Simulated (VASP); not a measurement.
# Fe, optical spectrum of independent particles: which settings are enough?

Fe, Im-3m (no. 229), 1 atom in the cell. PBE, independent-particle dielectric function; PAW potentials Fe (PBE set). VASP 6.6.1.

Wanted: intraband plasma frequency within 3 %; spectrum broadened by 0.3 eV (imaginary part of ε) within 12 %.

POSCAR:
```
Fe
1.0
   -1.4430000000      1.4430000000      1.4430000000
    1.4430000000     -1.4430000000      1.4430000000
    1.4430000000      1.4430000000     -1.4430000000
Fe
1
Direct
    0.0000000000      0.0000000000      0.0000000000
```

The series start from Bands in all (NBANDS): 16; Plane-wave cutoff (eV): 320; k mesh: 20 × 20 × 20; Occupations (ISMEAR): 0. Each series keeps the choices made before it, and each single choice may use up half of a tolerance. Times cover all steps of a run.

## Bands in all (NBANDS)

| Bands in all (NBANDS) | Intraband plasma frequency (eV) | Spectrum broadened by 0.3 eV (imaginary part of ε), largest deviation against the largest value | Time (s) |
|---|---|---|---|
| 8 | 6.214 | 0.0062 % | 7.0 |
| 12 | 6.214 | 0 % | 8.9 |
| 16 | 6.214 | 0.0031 % | 10 |
| 22 | 6.214 | 0 % | 12 |
| 34 (reference) | 6.214 | 0 % | 14 |

## Plane-wave cutoff (eV)

| Plane-wave cutoff (eV) | Intraband plasma frequency (eV) | Spectrum broadened by 0.3 eV (imaginary part of ε), largest deviation against the largest value | Time (s) |
|---|---|---|---|
| 190 | 6.538 | 10 % | 6.0 |
| 230 | 6.173 | 4.9 % | 5.9 |
| 270 | 6.216 | 0.25 % | 6.6 |
| 320 | 6.214 | 0.078 % | 7.0 |
| 380 (reference) | 6.217 | 0 % | 7.6 |

## k mesh

| k mesh | Intraband plasma frequency (eV) | Spectrum broadened by 0.3 eV (imaginary part of ε), largest deviation against the largest value | Time (s) |
|---|---|---|---|
| 11 × 11 × 11 | 6.242 | 20 % | 4.5 |
| 14 × 14 × 14 | 5.862 | 12 % | 4.8 |
| 20 × 20 × 20 | 6.173 | 3 % | 5.9 |
| 26 × 26 × 26 | 6.3 | 1.4 % | 7.9 |
| 33 × 33 × 33 (reference) | 6.282 | 0 % | 11 |

## Occupations (ISMEAR)

| Occupations (ISMEAR) | Intraband plasma frequency (eV) | Spectrum broadened by 0.3 eV (imaginary part of ε), largest deviation against the largest value | Time (s) |
|---|---|---|---|
| 0 | 6.3 | 0 % | 7.9 |
| -1 | 6.526 | 31 % | 6.8 |
| 1 | 6.363 | 10 % | 7.9 |

## Question

The rows run from the loosest to the tightest (no order: occupations). For each series: choose the loosest value from which every tighter one stays within half of the tolerance; where there is no order, keep the first row unless others stay within half of the tolerance and take at least 30 % less time, and then take the fastest.

## Answer

- Bands in all (NBANDS): 8
- Plane-wave cutoff (eV): 230
- k mesh: 26 × 26 × 26
- Occupations (ISMEAR): 0

## All choices together

| Input | Intraband plasma frequency (eV) | Spectrum broadened by 0.3 eV (imaginary part of ε), largest deviation against the largest value | Time (s) |
|---|---|---|---|
| ground-state mesh, default bands (naive) | 6.963 | 14 % | 4.9 |
| chosen settings | 6.3 | 3.5 % | 7.9 |
| reference settings throughout | 6.34 | 0 % | 43 |

The tolerance is met.

## The input

INCAR.step1:
```
  EDIFF = 1E-7
  ENCUT = 230
  ISMEAR = 1
  ISPIN = 2
  KPAR = 4
  LASPH = True
  LCHARG = True
  LMAXMIX = 4
  LWAVE = False
  MAGMOM = 3
  PREC = Accurate
  SIGMA = 0.1
```

INCAR.step2:
```
  CSHIFT = 0.1
  EDIFF = 1E-6
  ENCUT = 230
  ICHARG = 11
  ISMEAR = 0
  ISPIN = 2
  KPAR = 4
  LASPH = True
  LCHARG = False
  LMAXMIX = 4
  LOPTICS = True
  LWAVE = False
  MAGMOM = 3
  NBANDS = 8
  NEDOS = 3000
  OMEGAMAX = 30
  PREC = Accurate
  SIGMA = 0.3
```

KPOINTS.step1:
```
k-points
0
Gamma
  13 13 13
```

KPOINTS.step2:
```
Automatic mesh
0
Gamma
  26 26 26
  0 0 0
```

Commands (each step's output is kept before the next begins):
```
cat potpaw_PBE.64/Fe/POTCAR > POTCAR
cp INCAR.step1 INCAR
cp KPOINTS.step1 KPOINTS
mpirun -np 4 vasp_std > vasp.out
cp INCAR.step2 INCAR
cp KPOINTS.step2 KPOINTS
mpirun -np 4 vasp_std > vasp.out
```

Limits: Spectra are compared up to 10 eV; the smearing width was kept fixed.

The chosen input took VASP 6.6.1 7.9 s on 4 cores (AMD EPYC 9R45 (Zen 5)), a shared host.

## An input that fails: LPEAD on a metal

It runs to its end, but against the unchanged starting input it is off by 100 % in the intraband plasma frequency, 100 % in the spectrum broadened by 0.3 eV (imaginary part of ε).

k mesh: 20 × 20 × 20 becomes 11 × 11 × 11.

Changes against the starting input:
```
(step 2)
+ LPEAD = True
```
